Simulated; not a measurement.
**Au₂S₃ (Fmm2) at 3 levels of theory**

One geometry, relaxed with PBE; plane waves with PAW potentials, scalar-relativistic unless the row names spin-orbit coupling. No spin polarisation but for the spin–orbit row. Gaps are the least over mesh and band path; pressure is positive in compression.

```
CELL_PARAMETERS angstrom
0.00000 5.92974 3.05740
3.66709 0.00000 3.05740
3.66709 5.92974 0.00000
ATOMIC_POSITIONS crystal
S 0.34489 0.34489 0.65511
S 0.44499 0.70862 0.29138
S 0.70862 0.44499 0.55501
Au 0.53021 0.53021 0.96979
Au 0.03021 0.03021 0.46979
```

| level | cutoff (eV) | k mesh | gap (eV) | pressure (GPa) |
| --- | --- | --- | --- | --- |
| PBE | 420 | 6×6×6 | 0.88 | 0.0 |
| r2SCAN | 500 | 6×6×6 | 1.07 | -1.7 |
| PBE with spin-orbit coupling | 420 | 6×6×6 | 0.77 | -0.3 |

Spin-orbit coupling matters for the bands of heavy elements and enters only rows that name it.

It was reached by relaxing an invented guess, and it needn't be the stable form of this composition.

Cost: 5 of the runs behind this (inputs of 5 atoms; 1 unconverged or failed) lasted 79 s to 4.2 min of wall time each (median 2.5 min), on one thread of Arm Neoverse V1. The hosts were shared with other jobs. The program was a development build.
